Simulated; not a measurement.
**Structure optimisation: bismuth, hcp**

The calculation used an electronic-structure code, DFT, RPBE, plane waves (420 eV) with PAW, scalar-relativistic. The PAW files were generated under PBE, with cores re-solved for the functional.

k-point mesh 10×10×6, Fermi-Dirac smearing 0.1 eV, no spin polarisation. Cell and atoms relax.

Starting structure:

```
Bi
1.0
     3.55798    0.00000    0.00000
    -1.77899    3.08130    0.00000
     0.00000    0.00000    5.81019
Bi
2
Direct
  0.33333 0.66667 0.25000
  0.66667 0.33333 0.75000
```

Question: The pressure at the start is 1.0 GPa. By how much does the volume change?

Answer: From 31.85 to 32.52 Å³ per atom, 2.1 %. The final cell has a = 3.574 Å, c = 5.881 Å (c/a = 1.646).

Question: How much energy does the relaxation gain?

Answer: 2.3 meV per atom.

Timing: the RPBE relaxation behind this (2 atoms in its input) took 7.1 s of wall time on 2 threads (processor not recorded). The program was a development build.
